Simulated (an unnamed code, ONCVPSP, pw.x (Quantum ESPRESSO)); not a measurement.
From atom to crystal: ONCV potential for silicon (Si)

Si (Z = 14), optimised norm-conserving Vanderbilt (ONCV), made with ONCVPSP 4.0.1.1 (patched build) (PBEsol, scalar-relativistic). Core [Ne], reference 3s2 3p1 (charge +1). Waves: 3s: rc 1.50 bohr, ncon 4, nbas 7, qcut 4.4 1/bohr, 2 projectors, debl 1.2 Ha; 3p: rc 2.30 bohr, ncon 4, nbas 9, qcut 4.3 1/bohr, 2 projectors, debl 2.5 Ha; d scattering state at 0.04 Ha: rc 1.50 bohr, ncon 3, nbas 6, qcut 6 1/bohr, local. Local part: the d channel. Core correction: polynomial model core, fcfact 0.5.

Atomic tests: cutoffs needed: 7.9 Ha and 27 Ha (the cutoffs (Ha) at which the residual kinetic energy of the hardest occupied pseudo-wave falls to 1 and 0.1 mHa per electron) The cutoffs count occupied waves only; projector 2 of the s channel, the hardest unoccupied one, needs 37 Ha at the loose tolerance.; ghost test: no bound ghost flagged; GHOST(+) flagged for s at 67.6 eV; largest excitation error: +18 meV (all-electron minus pseudo) for 3s1 3p0, out of 4 test configurations.

Crystal test: diamond Si in pw.x 7.5, no spin, 9³ k-points, Fermi–Dirac smearing 0.01 Ry, cutoffs 65/260 Ry. The reference is all-electron LAPW (unnamed code) with the same functional, mesh and smearing; V0 and B0 come from Birch–Murnaghan fits to the pressures at five volumes. Errors are pseudo minus all-electron; Δ is the rms difference of the E(V) curves that follow from these fits, minima aligned, over ±6 % about the mean V0. Mesh and smearing are coarse, so the numbers serve the comparison and aren't converged zero-temperature values; the lattice is a test structure that the element need not adopt.

```tsv
V (Å³/atom)	P all-electron (GPa)	P pseudo (GPa)
19.005	5.52	5.29
19.505	2.66	2.45
20.005	0.14	-0.04
20.505	-2.06	-2.22
21.005	-4.00	-4.14
```

All-electron: a0 = 5.432 Å (V0 = 20.04 Å³/atom), B0 = 93.4 GPa.

Pseudopotential: mean pressure error (GPa): -0.18; a0 (Å): 5.429; a0 error (%): -0.06; B0 error (%): -0.1; Δ (meV/atom): 0.8.

**Question.** At the middle volume, how do free energy and pressure move when the wave cutoff is lowered (ecutrho kept at four times it)?

**Answer.**

```json
{"cutoff (Ry)": "29", "shift of F (meV/atom)": "+6.2", "shift of P (GPa)": "-0.04"}
{"cutoff (Ry)": "39", "shift of F (meV/atom)": "+1.7", "shift of P (GPa)": "+0.00"}
{"cutoff (Ry)": "52", "shift of F (meV/atom)": "+0.9", "shift of P (GPa)": "-0.03"}
```

The run at the middle volume (35 k-points, 7 iterations) took about 20 s on one core of a shared host (Neoverse-N1, 64 threads, 124 GiB, load 54).
